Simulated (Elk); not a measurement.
## A metal with nuclear charge 38.06 (Sr–Y)

In a virtual crystal each site holds one averaged atom with a fractional nuclear charge, a model of a random alloy or of doping without local disorder.

Elk 11.2.3 (with local patches), all-electron APW+lo, LDA, scalar-relativistic bands, R·Kmax = 7.5, lmax = 8, energies extrapolated to zero smearing, Fermi–Dirac smearing of 0.082 eV, spheres of 2.60 bohr, meshes bcc 11×11×11, fcc 11×11×11, hcp 11×11×6; all structures at 53.71 Å³/atom, hcp at c/a = 1.62. For eight real non-magnetic metals such differences agreed with a second LAPW code within 2 meV/atom on the same meshes, but the meshes themselves leave up to 10 meV/atom. N(EF) comes from the interpolated density of states. The volume was set, not relaxed.

(1) Which structure is lowest at this volume?

Results:

(1) fcc, 4 meV/atom below hcp, too close to call on these meshes:

```tsv
structure	E − E(bcc, no spin) (meV/atom)	N(EF), interpolated DOS (states/eV/atom)
bcc	0.0	1.33
fcc	-4.5	1.35
hcp	-0.7	1.66
```

Time and hardware: 3 timed runs behind this took 15 to 55 s of wall time each, on one thread of Arm Neoverse N1. Launch command: `OMP_NUM_THREADS=1 elk`. The hosts were shared with other jobs.
